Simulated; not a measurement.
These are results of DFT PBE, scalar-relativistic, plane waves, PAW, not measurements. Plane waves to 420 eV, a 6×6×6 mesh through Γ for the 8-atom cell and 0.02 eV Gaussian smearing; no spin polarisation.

Energies over the elements count from the elements' standard structures at the same level, with no fitted energy shifts.

Problem. Give a relaxed trial structure of a trigonal semiconductor made of Cd, S, Se and Zn, with a gap near 0.7 eV, a formation energy near −0.65 eV/atom and about 27 Å³ per atom, in a cell of 8 atoms.

Solution. ZnCd3Se3S, space group R3m (No. 160). Zn is surrounded by 1 S at 2.39 Å and 3 Se at 2.50 Å; Cd has 1 S at 2.59 Å and 3 Se at 2.66–2.67 Å; Se is surrounded by 1 Zn at 2.50 Å and 3 Cd at 2.66–2.67 Å; S is surrounded by 1 Zn at 2.39 Å and 3 Cd at 2.59 Å.

```yaml
crystal:
  lattice:
    - [4.25565, 2.45700, 3.45863]
    - [-4.25565, 2.45700, 3.45863]
    - [0.00000, -4.91400, 3.45863]
  atoms:
    - { symbol: Zn, position: [0.99192, 0.99192, 0.99192] }
    - { symbol: Cd, position: [0.50646, 0.99604, 0.50646] }
    - { symbol: Cd, position: [0.99604, 0.50646, 0.50646] }
    - { symbol: Cd, position: [0.50646, 0.50646, 0.99604] }
    - { symbol: Se, position: [0.23749, 0.76242, 0.23749] }
    - { symbol: Se, position: [0.76242, 0.23749, 0.23749] }
    - { symbol: Se, position: [0.23749, 0.23749, 0.76242] }
    - { symbol: S, position: [0.76173, 0.76173, 0.76173] }
```

The volume per atom is 27.12 Å³, the density is 5.14 g/cm³ and the energy over the elements is −0.651 eV/atom. The gap on the 6×6×6 mesh of the 8-atom cell is 0.70 eV.

The structure comes from a proposed guess, relaxed at this level; another structure or a mixture of phases may lie lower. The answer needn't be unique; the calculation gave this one.

Kohn–Sham gaps at this level usually fall short of measured ones. The reference forms of S and Se are held partly by dispersion forces, which this level lacks. A later test with randomly moved atoms came back to the same energy, though modes that don't fit the test's cell weren't probed.

Timing: of two of the runs behind this (PBE cell relaxation; inputs of 8 atoms), the shorter took 18 s of wall time and the longer 4.1 min, on one thread of Intel Xeon Platinum 8259CL (Skylake/Cascade Lake). Launch command: `dft run input.yaml --threads 1 --pin off --max-ram 2560MiB --backend cpu --events-out ev --progress --plain --runs-dir out`. The hosts were shared, and the program was a development build.
